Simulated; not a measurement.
Computed with DFT PBE, scalar-relativistic, plane waves, PAW. Cutoff 420 eV, Γ-centred meshes of about 0.25 Å⁻¹ or finer for metals and 0.3 Å⁻¹ for insulators (2π included), Gaussian smearing. No spin polarisation.

All energies are static (0 K, no zero-point motion).

Two relaxed structures of Si5Ge2:

A.

```
CELL_PARAMETERS angstrom
4.47284 -3.02355 0.00000
4.47284 3.02355 0.00000
-2.13750 0.00000 4.44207
ATOMIC_POSITIONS crystal
Si 0.00000 0.00000 0.00000
Si 0.39803 0.80533 0.38600
Si 0.19467 0.60197 0.61399
Si 0.60197 0.19467 0.61399
Si 0.80533 0.39803 0.38600
Ge 0.29336 0.29336 0.02176
Ge 0.70664 0.70664 0.97824
```

B.

```
CELL_PARAMETERS angstrom
3.70793 0.00000 0.00000
0.00000 3.70793 0.00000
0.00000 0.00000 8.95153
ATOMIC_POSITIONS crystal
Si 0.50000 0.00000 0.70649
Si 0.00000 0.50000 0.70649
Si 0.50000 0.00000 0.98058
Si 0.00000 0.50000 0.98058
Si 0.00000 0.00000 0.17382
Ge 0.50000 0.00000 0.41296
Ge 0.00000 0.50000 0.41296
```

**Question.** Which would you expect to be lower, and how large is the difference?

**Answer.** B is lower, by 8 meV/atom. A has space group C2/m (No. 12), 17.2 Å³/atom and no gap on its mesh; B has space group P4mm (No. 99), 17.6 Å³/atom and no gap. Counting Si atoms around Ge (those within 1.25 times the shortest such distance or 1.15 times the sum of covalent radii; a plus sign parts nearer from farther groups), A has Ge 1+6 and B has Ge 3. Even the lower one lies +0.38 eV/atom against the reference forms of the elements (uncorrected), so neither is stable at this level. Both come from trial cells of a structure search, whose lowest cell (R32, 23.3 Å³/atom) lies 191 meV/atom below the lower of the two.

For metals, differences of a few meV/atom aren't resolved. Cells relaxed within their symmetry can be saddle points. Some types were kept out of the candidates beforehand, so the set may lack a known form.

Run times: 3 of the runs behind this (PBE cell relaxation; inputs of 7 atoms) took 1.9 to 7.1 min of wall time each, on one thread of Intel Xeon at 2.5 GHz (Skylake/Cascade Lake). Launch command: `dft run input.yaml --threads 1 --pin off --max-ram 2560MiB --backend cpu --events-out ev --progress --plain --runs-dir out`. The hosts were shared, so the times are rough. The program was a development build.
